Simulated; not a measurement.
Computed with DFT PBE, scalar-relativistic, plane waves, PAW. Settings: cutoff 420 eV, Γ-centred meshes spaced at most about 0.3 Å⁻¹, and about 0.25 Å⁻¹ or finer for metals (2π included), Gaussian smearing. No spin polarisation.

All energies are static (0 K, no zero-point motion).

Compare these two cells of ZnGe2N3, each relaxed at this level.

A.

```cif
data_structure
_symmetry_space_group_name_H-M 'P-3m1'
_symmetry_Int_Tables_number 164
_cell_length_a 3.0596
_cell_length_b 3.0596
_cell_length_c 7.6420
_cell_angle_alpha 90.000
_cell_angle_beta 90.000
_cell_angle_gamma 120.000
_cell_volume 61.95
loop_
_atom_site_label
_atom_site_type_symbol
_atom_site_symmetry_multiplicity
_atom_site_Wyckoff_symbol
_atom_site_fract_x
_atom_site_fract_y
_atom_site_fract_z
_atom_site_occupancy
Zn1 Zn 1 a 0.00000 0.00000 0.00000 1
Ge1 Ge 2 d 0.33333 0.66667 0.32803 1
N1 N 2 d 0.33333 0.66667 0.81299 1
N2 N 1 b 0.00000 0.00000 0.50000 1
```

B.

```cif
data_structure
_symmetry_space_group_name_H-M 'P4mm'
_symmetry_Int_Tables_number 99
_cell_length_a 3.7871
_cell_length_b 3.7871
_cell_length_c 8.0639
_cell_angle_alpha 90.000
_cell_angle_beta 90.000
_cell_angle_gamma 90.000
_cell_volume 115.65
loop_
_atom_site_label
_atom_site_type_symbol
_atom_site_symmetry_multiplicity
_atom_site_Wyckoff_symbol
_atom_site_fract_x
_atom_site_fract_y
_atom_site_fract_z
_atom_site_occupancy
Zn1 Zn 1 b 0.50000 0.50000 0.90625 1
Ge1 Ge 1 a 0.00000 0.00000 0.31878 1
Ge2 Ge 1 a 0.00000 0.00000 0.75266 1
N1 N 2 c 0.50000 0.00000 0.84211 1
N2 N 1 a 0.00000 0.00000 0.52663 1
```

Question: Which would you expect to be lower, and how large is the difference?

Answer: A is lower, by 298 meV/atom. A has Zn and Ge ordered on rock salt sites, space group P-3m1 (No. 164), 10.3 Å³/atom and no gap on its mesh; B has space group P4mm (No. 99), 19.3 Å³/atom and no gap. Counting N atoms around Ge and Zn (those within 1.25 times the shortest such distance or 1.15 times the sum of covalent radii, 1.27 where that leaves under three; a plus sign parts nearer from farther groups; a slash parts the counts of unlike sites), A has Zn 6, Ge 6 and B has Zn 4, Ge 1/1+4. Even the lower one lies +0.39 eV/atom against the reference forms of the elements (uncorrected), so neither is stable at this level. Both come from invented guesses.

No dispersion correction is applied, so the spacing and binding between layers, chains or molecules are poorly described (P4mm), and this can change margins and order among such cells. In P-3m1, P4mm an odd number of electrons in the primitive cell allows no gap without spin; a larger cell or a magnetic state could open one. Cells relaxed within their symmetry can be saddle points.
